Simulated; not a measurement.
**A plane-wave run on TaBr₄**

Input file of the program:

```yaml
crystal:
  lattice:
    - [-0.107441, 7.509125, 0.170692]
    - [4.034761, -3.705654, 4.44994]
    - [4.502021, 3.577473, -4.692533]
  atoms:
    - { symbol: Br, position: [0.663337, 0.188656, 0.85668] }
    - { symbol: Br, position: [0.343265, 0.801907, 0.123284] }
    - { symbol: Br, position: [0.267853, 0.747804, 0.699574] }
    - { symbol: Br, position: [0.230668, 0.254442, 0.310703] }
    - { symbol: Br, position: [0.731412, 0.259857, 0.307297] }
    - { symbol: Br, position: [0.793645, 0.747799, 0.690627] }
    - { symbol: Br, position: [0.221191, 0.25834, 0.80258] }
    - { symbol: Br, position: [0.77088, 0.75768, 0.183615] }
    - { symbol: Ta, position: [0.237845, 0.003199, 0.987482] }
    - { symbol: Ta, position: [0.794368, 0.998215, 0.978122] }
kpoints:
  mp_grid: { grid: [3, 3, 3], shift: [0.0, 0.5, 0.0] }
magnetization:
  spin_polarized: false
scf:
  occupations: { method: gaussian, width: 0.0749 }
  lower_state_search: "off"
  max_iter: 200
hamiltonian:
  pseudopotentials: { kind: paw }
  xc: pbesol
basis:
  ecutwfc: 420
  fft_grid_basis: typed
output:
  forces: true
  stress: true
  eigenvalues: true
  bader: true
  populations: true
  elf: true
  write_potential: true
  volumetric_format: npy
  dos:
    e_range: [-12, 8]
    de: 0.05
    projected: { site_lists: { Br: [Br], Ta: [Ta] } }
checkpoint:
  read: saved_state
```

The run starts from an earlier solution of this cell. 

Output (shortened):

```
Pseudopotentials: kind: paw
Pseudopotential: Br, paw, valence charge 7, recommended cutoff 420 eV (normal), Br.paw
Pseudopotential: Ta, paw, valence charge 13, recommended cutoff 420 eV (normal), Ta.paw
Functional definition: PBEsol
  exchange = pbesol_x
  correlation = pbesol_c
Crystal: 10 atoms, lattice volume = 297.761 Å³
Basis set: ecut = 420 eV, 5809 PW (Γ), exchange–correlation on 108×96×100 points (8 copies of the dense FFT grid, shifted against one another)
Bands: 51, of which v1, the nominal top of the filled ones, is band 41 counted from 1 (40 counted from 0)
Symmetry: 1 space group operations
Space group: P1 (ITA 1), of the structure as read, at distance tolerance 6.7e-5 Å
k-points: 14 of 27 (time reversal used)
Initial density: read from a saved state, or passed on in memory by an earlier SCF of this step, an earlier step, the calling program or the single point that the run made first
Functional: x = pbesol(κ = 0.804, μ = 0.1235), c = pbesol(β = 0.046)
SCF iter   1: F=—  Δρ=3.67e-4  dr2=6.76e-4
SCF iter   2: F=—  Δρ=1.75e-4  dr2=1.20e-4
SCF iter   3: F=—  Δρ=6.73e-5  dr2=2.76e-5
SCF iter   4: F=—  Δρ=2.69e-5  dr2=5.64e-6
SCF iter   5: F=—  Δρ=2.81e-5  dr2=7.14e-6
SCF iter   6: F=—  Δρ=7.80e-6  dr2=1.08e-7
SCF iter   7: F=-41512.6331 eV  Δρ=1.39e-6  dr2=7.63e-9
Free energy (F): -41512.6331 eV
Harris-Foulkes:  -41512.6331 eV  (|F-HF|=1.47e-8)
Internal energy: -41512.6331 eV  (E = F + TS)
E sigma→0 (E₀):  -41512.6331 eV
Fermi energy:    5.3819 eV
--- Forces (eV/Å), atoms counted from 1 ---
  atom   1  Br     0.4319    -0.1966     1.9803
  atom   2  Br    -0.1297     0.6254    -1.4091
  atom   3  Br    -1.6220    -0.3966     0.1144
  atom   4  Br    -0.4699    -0.2923     0.2284
  atom   5  Br    -0.6415     0.2973     0.3151
  atom   6  Br    -1.8075    -0.1214     0.1304
  atom   7  Br     0.1398     0.0606    -0.8058
  atom   8  Br    -0.2491     1.0662     0.4821
  atom   9  Ta     1.7719    -1.6974    -0.6698
  atom  10  Ta     2.5761     0.6549    -0.3660
--- Stress (GPa, compression-positive) ---
        3.2685       0.6006       0.7714
        0.6006      -2.1449      -2.0465
        0.7714      -2.0465       1.4746
  P = ⅓ Tr σ = 0.8661 GPa (8.661 kbar)
--- Löwdin populations: 10 sites ---
  site symbol       q [e]
     0     Br      7.0192
     1     Br      7.0717
     2     Br      7.0671
     3     Br      7.2019
     4     Br      7.2774
     5     Br      7.0240
     6     Br      7.0348
     7     Br      7.0308
     8     Ta     12.4290
     9     Ta     12.4019
  spilling = 0.0054 (of n_electrons = 82.0000)
--- Bader charges: 10 sites ---
  site symbol  charge [e]  shift [e]
     0     Br     -0.4645     0.0017
     1     Br     -0.4681     0.0015
     2     Br     -0.4057     0.0003
     3     Br     -0.4684     0.0009
     4     Br     -0.5016     0.0008
     5     Br     -0.3813     0.0001
     6     Br     -0.4819     0.0017
     7     Br     -0.4643     0.0013
     8     Ta      1.7980     0.0041
     9     Ta      1.8376     0.0043
```

Total energies depend on the potentials used, so only differences within one code and one set of settings carry meaning.

Origin: a cell with some sites substituted, so it need not be a known compound. Caveats: atoms or cell far from equilibrium.

The run behind this (10 atoms in its input) took 59 s of wall time on 2 threads (processor not recorded). The program was a development build.
